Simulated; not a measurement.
## One structure, 3 elements: ZrO2, ZrS2, ZrSe2

Plane-wave DFT with scalar-relativistic PAW potentials, cutoff 420 eV, Γ-centred meshes chosen by cell and gap, Gaussian smearing with energies taken to zero width. Every cell was relaxed (cell and atoms) in a run of its own, within the symmetry of its start. Functional: PBE.

All members share space group I4/mmm and the same sites; only the element on one set of sites changes (O, S, Se). Members needn't be the stable form of their composition. Energies over the elements, where given, are against the elements' standard states in the same functional (H₂, N₂, O₂ and halogens uncorrected, Hg as a solid). The first member:

Space group I4/mmm (No. 139). a = 2.958 Å, b = 2.958 Å, c = 6.812 Å, α = 90.00°, β = 90.00°, γ = 90.00°
```csv
atom,site,symmetry,x,y,z
Zr,2a,4/mmm,0.0000,0.0000,0.0000
O,4e,4mm,0.5000,0.5000,0.1560
```

```csv
compound,V (Å³/atom),a (Å),c (Å),energy over elements (eV/atom)
ZrO2,9.93,2.958,6.812,-2.518
ZrSe2,19.61,3.573,9.219,-1.059
```

**Question.** Predict the member with S.

**Answer.** V (Å³/atom) 16.65, a (Å) 3.420, c (Å) 8.538, energy over elements (eV/atom) -1.242. Interpolating linearly in period between O and Se would give 14.77 Å³/atom (11.3 % too small), with -1.788 eV/atom over the elements. Over the whole series the volume grows at each step down the group; all are metallic on the mesh; binding against the elements weakens. Less electronegative, larger anions gain less from charge transfer and lattice energy, in line with the weaker binding.

Timing: 7 timed runs behind this (inputs of 2 to 32 atoms) took 9.8 s to 2.6 min of wall time each (median 39 s), on 1 to 10 threads of various Intel Xeon processors (where recorded). Launch command of the longest: `dft run input.yaml --threads 1 --pin off --max-ram 2560MiB --backend cpu --events-out ev --progress --plain --runs-dir out`. Some hosts were shared, and the program was a development build.
